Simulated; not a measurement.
**LiInF4: Electrostatic potentials at the F nuclei**

Cell: a COD entry whose atoms were relaxed with PBE, the cell held.

Space group Pbcn (No. 60); a = 4.7520, b = 11.7210, c = 4.9710 Å.

| site | Wyckoff | site symmetry | x | y | z |
| --- | --- | --- | --- | --- | --- |
| Li | 4c | .2. | 0.0000 | 0.0556 | 0.2500 |
| In | 4c | .2. | 0.0000 | 0.3329 | 0.2500 |
| F9 | 8d | 1 | 0.2640 | 0.4450 | 0.4342 |
| F17 | 8d | 1 | 0.2283 | 0.1906 | 0.4127 |

One atom of each set is listed.

Level of theory: DFT, r2SCAN, plane waves and PAW, scalar-relativistic, 500 eV cutoff, Γ-centred 5×2×4 k-points, Fermi–Dirac smearing 0.02 eV.

The potential at a nucleus is that of all electrons and the other nuclei. A higher potential binds the core electrons more strongly, so differences between sites of one element are the initial-state part of core-level shifts.

Question: Rank the F sites by the potential at the nucleus, lowest first, and give each against the lowest.
A. F17: 1 Li at 2.08 Å, 2 In at 2.13–2.15 Å
B. F9: 2 Li at 1.93–1.94 Å, 1 In at 2.03 Å; also 1 In at 3.29 Å

Answer: B (0.00 V), A (0.75 V).

Time and hardware: the run behind this (24 atoms in its input) took 1.7 min of wall time on one thread of Arm Neoverse V2. The command was `dft run input.yaml --threads 1 --pin off --max-ram 3072MiB --backend cpu --events-out ev --progress --plain --runs-dir out`. The host was shared with other jobs. The program was a development build.
